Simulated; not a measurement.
Level of theory: DFT PBE, scalar-relativistic, plane waves, PAW. Settings: cutoff 420 eV, Γ-centred meshes spaced at most about 0.3 Å⁻¹, and about 0.25 Å⁻¹ or finer for metals (2π included), Gaussian smearing. No spin polarisation.

All energies are static (0 K, no zero-point motion).

Two relaxed structures of AlB5P6:

1.

```xyz
12
Lattice="3.2934 0.0000 0.0000 -1.6467 2.8522 0.0000 0.0000 0.0000 16.6337" Properties=species:S:1:pos:R:3 pbc="T T T"
Al    0.0000    0.0000    8.2538
B     0.0000    0.0000   16.6228
B     0.0000    1.9015   14.0077
B     1.6467    0.9507   11.4021
B     0.0000    1.9015    5.2192
B     1.6467    0.9507    2.6030
P     0.0000    0.0000   14.6503
P     0.0000    1.9015   12.0342
P     1.6467    0.9507    9.4294
P     0.0000    0.0000    5.8640
P     0.0000    1.9015    3.2436
P     1.6467    0.9507    0.6306
```

2.

```xyz
12
Lattice="3.2994 0.0000 0.0000 0.0000 3.2994 0.0000 0.0000 0.0000 14.4040" Properties=species:S:1:pos:R:3 pbc="T T T"
Al    0.0000    0.0000    7.2020
B     0.0000    0.0000   12.1545
B     1.6497    1.6497    0.0000
B     0.0000    0.0000    2.2495
B     1.6497    1.6497    4.4993
B     1.6497    1.6497    9.9047
P     1.6497    0.0000   13.2795
P     0.0000    1.6497    1.1245
P     1.6497    0.0000    3.3739
P     0.0000    1.6497    5.6053
P     1.6497    0.0000    8.7987
P     0.0000    1.6497   11.0301
```

Question: Which would you expect to be lower, and how large is the difference?

Answer: Cell 2 is lower, by 26 meV/atom. Cell 1 has Al and B ordered on zinc blende sites, space group P3m1 (No. 156), 13.0 Å³/atom and no gap on its mesh; cell 2 has Al and B ordered on zinc blende sites, space group P-4m2 (No. 115), 13.1 Å³/atom and a gap of 0.43 eV. In cell 1, Al has 3 P at 2.24 Å and 1 P at 2.39 Å; around B on its first site lie 4 P at 1.97–2.01 Å; P on its first site is surrounded by 4 B at 1.97–2.01 Å; 9 more sites not described. In cell 2, around Al lie 4 P at 2.30 Å; around B on a site of symmetry 2mm lie 4 P at 2.00 Å; around P on its first site lie 4 B at 2.00 Å; 4 more sites not described. Both come from invented guesses.

The k mesh leaves some 4 meV/atom of noise in the energy of each metallic cell. Kohn–Sham gaps at this level usually fall short of measured ones. Cells relaxed within their symmetry can be saddle points.
